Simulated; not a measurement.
# ¹⁷O NMR of the central transition in BaPbO3

Cell: a COD entry, ions relaxed with PBE at fixed cell.

Space group Imma (No. 74); a = 6.0070, b = 8.4760, c = 6.0630 Å.

```csv
site,Wyckoff,site symmetry,x,y,z
Ba,4e,mm2,0.5000,0.7500,0.4938
Pb,4b,2/m..,0.0000,0.0000,0.5000
O5,8g,.2.,0.2500,0.9574,0.2500
O9,4e,mm2,0.0000,0.2500,0.4253
```

One atom of each set is listed; the run and its k-mesh use a cell of 10 atoms with edges of 6.01, 6.01, 6.01 Å.

All values are calculated (DFT, r2SCAN, plane waves and PAW, scalar-relativistic, 500 eV cutoff, Γ-centred 7×7×7 k-points, Fermi–Dirac smearing 0.02 eV), not measured.

¹⁷O has I = 5/2 and Q = -25.58 mb (Pyykkö 2018); at 9.4 T its Larmor frequency is ν₀ = 54.3 MHz. Only the quadrupole interaction is simulated: positions count from each site's isotropic chemical shift, and J coupling is left out, as are shift anisotropy and dipolar coupling, which fast spinning averages.

Q: What does the ¹⁷O spectrum (fast magic-angle spinning) show for each site?

A: 

| site | first shell | C_Q (MHz) | η | P_Q (MHz) | δ_QIS (ppm) | breadth (kHz) |
| --- | --- | --- | --- | --- | --- | --- |
| O5 | 2 Pb at 2.16 Å, angle 161°; also 4 Ba at 2.74–3.29 Å | -7.72 | 0.11 | 7.74 | -122 | 14.7 |
| O9 | 2 Pb at 2.17 Å, angle 156°; also 3 Ba at 2.62–3.04 Å | -7.61 | 0.08 | 7.62 | -118 | 14.1 |

δ_QIS = −(ν_Q²/30ν₀²)[I(I+1) − 3/4](1 + η²/3) × 10⁶ ppm with ν_Q = 3|C_Q|/[2I(2I−1)]; it falls as 1/B₀² in ppm, and the breadth as 1/B₀ in kHz.

At O5 V_zz points along the line of its two bonds (within 2°). At O9 V_zz runs parallel to the line that joins its two neighbours (within 1°).

Without spin–orbit coupling the gradients at and beside Pb can be off by some per cent, at some sites by more. With a gap of 0.4 eV on this mesh, the gradients can still move by some per cent as the k-mesh gets denser.

Run time: the run behind this (10 atoms in its input) took 11 s of wall time on 4 threads of Intel Xeon 6975P-C (Granite Rapids), with a peak memory of 1.3 GiB. Launch command: `dft run input.yaml --threads 4 --pin off --max-ram 10240MiB --backend cpu --events-out ev --progress --plain --runs-dir out`. The host was shared with other jobs. The program was a development build.
